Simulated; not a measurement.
These are results of DFT PBE, scalar-relativistic, plane waves, PAW, not measurements. Settings: cutoff 420 eV, Γ-centred meshes spaced at most about 0.3 Å⁻¹, and about 0.25 Å⁻¹ or finer for metals (2π included), Gaussian smearing. Spin is collinear in cells that carry moments; the others ran without spin or lost their moments.

Temperature and zero-point effects are left out.

Question: Order these relaxed structures of Ti4Bi2Te by energy, lowest first, with the energy over the lowest of them.
A.
(no moments)
```
Ti Bi Te
1.0
     5.74623    0.00000    0.00000
    -2.87311    4.97638    0.00000
     0.00000    0.00000    5.14958
Ti Bi Te
4 2 1
Direct
  0.50000 0.00000 0.50000
  0.00000 0.50000 0.50000
  0.50000 0.50000 0.50000
  0.00000 0.00000 0.00000
  0.33333 0.66667 0.00000
  0.66667 0.33333 0.00000
  0.00000 0.00000 0.50000
```

B.
(parallel moments up to 0.6 μB)
```
Ti Bi Te
1.0
     3.96369    0.00000    0.00000
     0.00000    3.96369    0.00000
     0.00000    0.00000   10.03922
Ti Bi Te
4 2 1
Cartesian
  1.9818 1.9818 0.0000
  0.0000 0.0000 0.0000
  1.9818 0.0000 2.8998
  0.0000 1.9818 7.1394
  1.9818 0.0000 7.9090
  0.0000 1.9818 2.1303
  1.9818 1.9818 5.0196
```

Answer: B (0 meV/atom), A (67 meV/atom). Forms: B P-4m2; A P6/mmm. Counting Bi or Ti atoms around Te (for each partner element, those within 1.25 times its shortest distance or 1.15 times the sum of covalent radii, where it is the nearest in units of that sum or under 1.3; a plus sign parts groups by distance over the sum of covalent radii): B has Te 4+4; A has Te 8. Both come from invented guesses. The lowest form computed isn't among them: it has space group I-42d (No. 122), 21.0 Å³/atom and lies 47 meV/atom below the best shown.

Spin–orbit coupling, which can matter for Bi and Te, is left out. The magnetic state reached may not be the lowest. Cells relaxed within their symmetry can be saddle points. Some candidate types were left out of the draw beforehand, so a known form may be missing.
